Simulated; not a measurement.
## Structure optimisation: iridium, A15

Theory: DFT, PBEsol, plane waves (420 eV) with PAW, scalar-relativistic. The PAW files were generated under PBE, with cores re-solved for the functional.

k-point mesh 5×5×5, Fermi-Dirac smearing 0.1 eV, no spin polarisation. Cell and atoms relax.

Starting structure:

```yaml
crystal:
  lattice:
    - [4.83734, 0.00000, 0.00000]
    - [0.00000, 4.83734, 0.00000]
    - [0.00000, 0.00000, 4.83734]
  atoms:
    - { symbol: Ir, position: [0.00000, 0.00000, 0.00000] }
    - { symbol: Ir, position: [0.50000, 0.50000, 0.50000] }
    - { symbol: Ir, position: [0.25000, 0.00000, 0.50000] }
    - { symbol: Ir, position: [0.75000, 0.00000, 0.50000] }
    - { symbol: Ir, position: [0.50000, 0.25000, 0.00000] }
    - { symbol: Ir, position: [0.50000, 0.75000, 0.00000] }
    - { symbol: Ir, position: [0.00000, 0.50000, 0.25000] }
    - { symbol: Ir, position: [0.00000, 0.50000, 0.75000] }
```

Task: The pressure at the start is 12.5 GPa. By how much does the volume change?

Result: From 14.15 to 14.63 Å³ per atom, 3.4 %. The final cell has a = 4.892 Å.

Task: How much energy does the relaxation gain?

Result: 18.2 meV per atom.

Run time: the PBEsol relaxation behind this (8 atoms in its input) needed 7.3 s on 4 threads of Arm Neoverse V1, with a peak memory of 0.53 GiB. Launch command: `dft run input.yaml --threads 4 --pin off --max-ram 8192MiB --backend cpu --events-out ev --progress --plain --runs-dir out`. The host was shared, and the program was a development build.
